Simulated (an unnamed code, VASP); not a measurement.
One calculation of P, two programs

```
CELL_PARAMETERS angstrom
5.93054 0.00000 0.00000
-2.96527 5.13600 0.00000
0.00000 0.00000 5.03223
ATOMIC_POSITIONS crystal
P 0.80000 0.40000 0.16667
P 0.60000 0.40000 0.83333
P 0.60000 0.20000 0.50000
P 0.20000 0.60000 0.16667
P 0.40000 0.60000 0.83333
P 0.40000 0.80000 0.50000
```

Alike in both runs: task relaxation of cell and atoms; functional PBE; k mesh 3 × 3 × 4; occupations gaussian, width 0.1 eV; no spin polarisation.

|  | VASP | unnamed code |
| --- | --- | --- |
| version | VASP 6.6.1 | unnamed code |
| potentials or method | VASP PAW PBE potentials, release 64 (P) | scalar-relativistic, plane waves, PAW |
| plane-wave cutoff (eV) | 600 | 420 |
| valence electrons in the cell | 30 | 30 |

The unnamed code gave:

- gap on the k mesh at the Fermi level, each at its own relaxed structure (eV): none
- relaxed volume (Å³/atom): 29.99
- relaxed cell length with the largest relative difference (Å): 5.023
- energy change over the relaxation (meV/atom): -108

Estimate VASP's values.

gap on the k mesh at the Fermi level, each at its own relaxed structure (eV): none; relaxed volume (Å³/atom): 29.89; relaxed cell length with the largest relative difference (Å): 5.010; energy change over the relaxation (meV/atom): -101.

A gap of «none» marks a metal or a gap that the smearing closes.

Caveats: the k mesh is coarse (spacing up to 0.41 Å⁻¹), so the values aren't converged; the volume moved by over 15 % (VASP).

Cost of the runs:

- unnamed code: 14 s of wall time on 1 thread of an Arm Neoverse V2, started by `dft run input.yaml --threads 1 --pin off --max-ram 2560MiB --backend cpu --events-out ev --progress --plain --runs-dir out`.

Each time is that of a single run on a shared host, so it is rough. The unnamed code's time covers its whole relaxation, of 5 steps. The unnamed code was a development build.
